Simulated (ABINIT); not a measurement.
## CrN: single point with PBEsol+U

Crystal: CrN.

```xyz
2
Lattice="2.6065 0.0000 0.0000 0.0000 2.6065 0.0000 0.0000 0.0000 2.6065" Properties=species:S:1:pos:R:3 pbc="T T T"
Cr    0.0000    0.0000    0.0000
N     1.3032    1.3032    1.3032
```

The cell comes from a database or a generator and needn't be the stable form of this composition.

| Item | Value |
| --- | --- |
| Program | ABINIT 10.8.3 (patched build) |
| Task | single point |
| Functional | PBEsol |
| Potentials or basis | JTH PAW PBE v2.0 |
| Cutoff | 707 eV |
| k mesh | 10 × 10 × 10 |
| Occupations | fermi-dirac, width 0.05 eV |
| Spin | collinear spin, ferromagnetic start |
| Starting moments | [3.0, 0.0] μB |
| Hubbard terms | Cr d U = 8 eV |

```
Pressure                                              : 18.8 GPa
Band gap on the k mesh                                : none (metal or under the smearing width)
Net moment                                            : 3.02 μB per cell
Site moments                                          : Cr +3.45; N -0.43 μB
Valence electrons inside the program's atomic spheres : Cr 12.14; N 2.51
```

Levels at points of the mesh, in eV from the Fermi level:
Spin up:
```tsv
k point	band 9	band 10	band 11	band 12	band 13	band 14
(0.00, 0.00, 0.00)	-0.43	-0.43	0.05	0.05	0.05	5.83
(0.50, 0.00, 0.00)	-3.25	-1.11	-0.28	3.56	3.56	9.68
(0.50, 0.50, 0.00)	-1.68	-1.51	-1.51	-0.40	1.38	7.42
(0.50, 0.50, 0.50)	-1.62	-1.62	3.43	3.43	3.43	7.56
```
Spin down:
```tsv
k point	band 5	band 6	band 7	band 8	band 9	band 10	band 11	band 12
(0.00, 0.00, 0.00)	-16.94	-0.91	-0.91	-0.91	2.21	2.21	6.68	7.15
(0.50, 0.00, 0.00)	-14.69	-7.50	-1.34	-1.34	3.54	7.41	7.71	7.88
(0.50, 0.50, 0.00)	-13.91	-5.06	-5.06	0.17	2.32	5.46	5.46	5.56
(0.50, 0.50, 0.50)	-12.12	-5.58	-5.58	-5.58	8.41	8.41	8.41	9.16
```

Eigenvalues of the final occupation matrices:
| site | spin | trace | eigenvalues |
| --- | --- | --- | --- |
| atom 1 | 1 | 3.62 | 0.62 0.62 0.62 0.88 0.88 |
| atom 1 | 2 | 0.19 | 0.01 0.01 0.05 0.05 0.05 |

Run time: 74 s on 1 thread of Arm Neoverse V2, on a shared host, peak memory 0.14 GiB.

Caveat: the PAW data sets were made with another functional, which shifts forces and pressure a little; a cell with one magnetic atom can't hold antiferromagnetic order, which such compounds often take. The state reached can hang on the start; a lower one may exist.
